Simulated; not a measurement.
Level of theory: DFT PBE, scalar-relativistic, plane waves, PAW. Settings: cutoff 420 eV, Γ-centred meshes spaced at most about 0.3 Å⁻¹, and about 0.25 Å⁻¹ or finer for metals (2π included), Gaussian smearing. No spin polarisation in the final relaxations.

Each of these unrelaxed guesses is relaxed in cell and atoms within its symmetry. A guess keeps its type if space group and coordination stay and the shape of the cell changes little (axis ratios within about 15 %, angles within 6°); the volume may change.

1. Zn2Cd3Se5

```
CELL_PARAMETERS angstrom
-2.04697 2.04697 14.47430
2.04697 -2.04697 14.47430
2.04697 2.04697 -14.47430
ATOMIC_POSITIONS crystal
Zn 0.90000 0.90000 0.00000
Zn 0.10000 0.10000 0.00000
Cd 0.70000 0.70000 0.00000
Cd 0.30000 0.30000 0.00000
Cd 0.50000 0.50000 0.00000
Se 0.25000 0.75000 0.50000
Se 0.85000 0.35000 0.50000
Se 0.45000 0.95000 0.50000
Se 0.05000 0.55000 0.50000
Se 0.65000 0.15000 0.50000
```

2. Li2SiN3

```
CELL_PARAMETERS angstrom
2.36019 1.36265 3.44702
-2.36019 1.36265 3.44702
0.00000 -2.72531 3.44702
ATOMIC_POSITIONS crystal
Li 0.62769 0.62769 0.62769
Li 0.37231 0.37231 0.37231
Si 0.00000 0.00000 0.00000
N 0.00000 0.50000 0.00000
N 0.50000 0.00000 0.00000
N 0.00000 0.00000 0.50000
```

3. Ga4SbAs3

```
CELL_PARAMETERS angstrom
5.60305 0.00000 0.00000
0.00000 5.60305 0.00000
0.00000 0.00000 5.60305
ATOMIC_POSITIONS crystal
Ga 0.75000 0.75000 0.25000
Ga 0.75000 0.25000 0.75000
Ga 0.25000 0.75000 0.75000
Ga 0.25000 0.25000 0.25000
Sb 0.00000 0.00000 0.00000
As 0.00000 0.50000 0.50000
As 0.50000 0.00000 0.50000
As 0.50000 0.50000 0.00000
```

4. SbTe2O3

```
CELL_PARAMETERS angstrom
4.32444 0.00000 0.00000
0.00000 4.32444 0.00000
0.00000 0.00000 6.58318
ATOMIC_POSITIONS crystal
Sb 0.00000 0.00000 0.68042
Te 0.50000 0.00000 0.82755
Te 0.00000 0.50000 0.82755
O 0.50000 0.00000 0.19723
O 0.00000 0.50000 0.19723
O 0.50000 0.50000 0.56446
```

Q: Which guesses survive the relaxation?

A: Guesses 1 and 3 keep their type.

```json
{"guess": "1", "kept": "yes", "start group": "I-4m2", "end group": "I-4m2", "V start (Å³/atom)": "24.3", "V end": "27.1", "b/a and c/a, end over start": "1.00, 1.01", "nearest neighbours start": "Cd 4, Se 4, Zn 4", "nearest neighbours end": "Cd 4, Se 4, Zn 4"}
{"guess": "2", "kept": "no", "start group": "R-3m", "end group": "R-3m", "V start (Å³/atom)": "11.1", "V end": "8.3", "b/a and c/a, end over start": "1.00, 0.72", "nearest neighbours start": "Li 16, N 8, Si 6", "nearest neighbours end": "Li 4, N 4, Si 6"}
{"guess": "3", "kept": "yes", "start group": "P-43m", "end group": "P-43m", "V start (Å³/atom)": "22.0", "V end": "25.3", "b/a and c/a, end over start": "1.00, 1.00", "nearest neighbours start": "As 4, Ga 4, Sb 4", "nearest neighbours end": "As 4, Ga 4, Sb 4"}
{"guess": "4", "kept": "no", "start group": "P4mm", "end group": "P4mm", "V start (Å³/atom)": "20.5", "V end": "18.9", "b/a and c/a, end over start": "1.00, 0.74", "nearest neighbours start": "O 1/8, Sb 4, Te 3", "nearest neighbours end": "O 1/4, Sb 4, Te 1"}
```

Neighbours count within 15 % of an atom's shortest distance; end groups are read at 0.02 Å (0.05 Å in metals).

Weakly bound directions are ill-defined at this level, which has no dispersion term (SbTe2O3 P4mm). Spin–orbit coupling, which can matter for Sb and Te, is left out. In Li2SiN3 R-3m, SbTe2O3 P4mm an odd number of electrons in the primitive cell allows no gap without spin; a larger cell or a magnetic state could open one. A magnetic state wasn't ruled out in cells without spin, among them SbTe2O3 P4mm. Cells relaxed within their symmetry can be saddle points.

In counts of neighbours, a slash parts the counts of unlike sites.

Run times: 4 of the runs behind this (PBE cell relaxation; inputs of 6 to 10 atoms) took 2.1 to 9.3 min of wall time each, on 1 to 4 threads of Intel Xeon at 2.5 GHz (Skylake/Cascade Lake). Launch command of the longest: `dft run input.yaml --threads 4 --pin off --max-ram 8192MiB --backend cpu --events-out ev --progress --plain --runs-dir out`. The hosts were shared with other jobs. The program was a development build.
